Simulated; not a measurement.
Relaxed free-standing sheet of SnGeCl$_{2}$ (a trial structure of the chair type):

```xyz
4
Lattice="4.5088 0.0000 0.0000 -2.2544 3.9048 0.0000 0.0000 0.0000 34.7867" Properties=species:S:1:pos:R:3 pbc="T T F"
Ge    0.0000    2.6032   16.3409
Sn    2.2544    1.3016   15.6453
Cl    0.0000    2.6032   18.5362
Cl    2.2544    1.3016   13.2875
```

Method: DFT PBE+D3(BJ), scalar-relativistic, plane waves, PAW. Cutoff 420 eV; k points 12×12×1 on the computed 4-atom cell (Γ-centred); Gaussian smearing, width 0.10 eV; no spin polarisation. The sheet is isolated along c (Coulomb cut-off).

| Item | Value |
| --- | --- |
| Band gap on the sampled k points | none (metal or semimetal) |
| Work function | 6.08 eV (top face), 6.48 eV (bottom face) |
| Bader charges (e) | Ge1 0.27, Sn2 0.76, Cl3 -0.51, Cl4 -0.52 |

Path Γ–M–K–Γ, 16 steps a segment, one row in 4; levels in eV from the Fermi level, bands counted among those of the PAW valence electrons:

| k (1/Å) | point | band 20 | band 21 | band 22 | band 23 | band 24 | band 25 |
| --- | --- | --- | --- | --- | --- | --- | --- |
| 0.000 | Γ | -0.28 | -0.03 | -0.03 | 1.93 | 3.50 | 3.50 |
| 0.201 |  | -1.28 | -0.21 | 1.11 | 2.05 | 3.48 | 3.97 |
| 0.402 |  | -1.87 | -0.55 | 1.53 | 2.39 | 4.26 | 5.04 |
| 0.603 |  | -2.16 | -0.78 | 1.37 | 2.82 | 4.32 | 6.09 |
| 0.805 | M | -2.22 | -0.86 | 1.29 | 3.15 | 3.91 | 6.46 |
| 0.921 |  | -2.21 | -1.03 | 1.68 | 3.19 | 3.90 | 6.17 |
| 1.037 |  | -2.20 | -1.30 | 2.53 | 3.36 | 3.86 | 5.80 |
| 1.153 |  | -2.19 | -1.47 | 3.22 | 3.74 | 3.96 | 5.51 |
| 1.269 | K | -2.19 | -1.53 | 3.48 | 3.57 | 4.68 | 5.13 |
| 1.501 |  | -2.12 | -1.35 | 2.94 | 3.59 | 3.96 | 4.77 |
| 1.734 |  | -1.93 | -0.89 | 2.34 | 2.59 | 3.62 | 5.10 |
| 1.966 |  | -1.40 | -0.30 | 1.33 | 2.09 | 3.41 | 4.18 |
| 2.198 | Γ | -0.28 | -0.03 | -0.03 | 1.93 | 3.50 | 3.50 |

Timing: the PBE+D3(BJ) single point behind this (4 atoms in its input) took 2.9 min of wall time on one thread (processor not recorded). The program was a development build.
